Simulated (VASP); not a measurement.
**GaF: relaxation of cell and atoms with RPBE+D3(BJ)**

Crystal: GaF.

```
Ga F
1.0
     2.88766    0.00000    0.00000
     0.00000    2.88766    0.00000
     0.00000    0.00000    3.91613
Ga F
1 1
Cartesian
  0.0000 0.0000 0.0000
  1.4438 1.4438 1.9581
```

The cell was built by a generator and needn't be a form met in nature.

```
Program                : VASP 6.6.1
Task                   : relaxation of cell and atoms
Functional             : RPBE
Dispersion             : D3(BJ)
Potentials or basis    : VASP PAW PBE potentials, release 64 (Ga_d, F)
Cutoff                 : 600 eV
k mesh                 : 9 × 9 × 7
Occupations            : fermi-dirac, width 0.05 eV
Spin                   : no spin polarisation
Further INCAR settings : ALGO = Normal; EDIFF = 1e-06; IBRION = 2; EDIFFG = -0.01; NSW = 40; ISIF = 3
```

The relaxed volume is 13.87 Å³/atom. The relaxed cell is a = 3.025 Å, b = 3.025 Å, c = 3.032 Å, α = 90.00°, β = 90.00°, γ = 90.00° and the space group after relaxing (to 0.05 Å) is Pm-3m (No. 221). The energy gained by relaxing is 159.5 meV/atom and the ionic steps are 13. The pressure after relaxing is 0.0 GPa, the band gap on the k mesh is 0.77 eV, indirect (least direct gap 1.74 eV) and the dispersion energy per atom is -0.755 eV.

Step by step:
| step | energy change (eV) | largest force (eV/Å) | pressure (GPa) | volume (Å³) |
| --- | --- | --- | --- | --- |
| 1 | 0.0000 | 0.0000 | -7.41 | 32.65 |
| 2 | -0.2174 | 0.0000 | -4.24 | 29.17 |
| 3 | -0.2853 | 0.0000 | 1.41 | 26.58 |
| 4 | -0.2852 | 0.0000 | 1.03 | 26.70 |
| 5 | -0.2930 | 0.0000 | 0.38 | 27.07 |
| 6 | -0.3041 | 0.0000 | -1.42 | 28.15 |
| 7 | -0.3107 | 0.0000 | -0.74 | 27.91 |
| 8 | -0.3156 | 0.0000 | 0.23 | 27.57 |
| 9 | -0.3128 | 0.0000 | 2.31 | 26.86 |
| 10 | -0.3165 | 0.0000 | 0.96 | 27.31 |
| 11 | -0.3186 | 0.0000 | 0.38 | 27.59 |
| 12 | -0.3189 | 0.0000 | -0.11 | 27.80 |
| 13 | -0.3190 | 0.0000 | 0.01 | 27.74 |

Final structure:
```xyz
2
Lattice="3.0248 0.0000 0.0000 0.0000 3.0248 0.0000 0.0000 0.0000 3.0319" Properties=species:S:1:pos:R:3 pbc="T T T"
Ga    0.0000    0.0000    0.0000
F     1.5124    1.5124    1.5159
```

Levels at points of the mesh, in eV from the valence-band top:
```tsv
k point	band 7	band 8	band 9	band 10	band 11	band 12	band 13	band 14
(0.00, 0.00, 0.00)	-6.32	-4.05	-4.03	-4.03	9.28	9.33	9.33	10.06
```

Run time: 86 s on 1 thread of Intel(R) Xeon(R) 6975P-C (Granite Rapids), on a shared host, peak memory 0.19 GiB.

Caveat: the volume moved by over 15 % at a fixed basis, so the end points are rough; the PAW data sets were made with another functional, which shifts forces and pressure a little; an odd mesh through Γ misses points on the zone boundary, where band edges often lie.
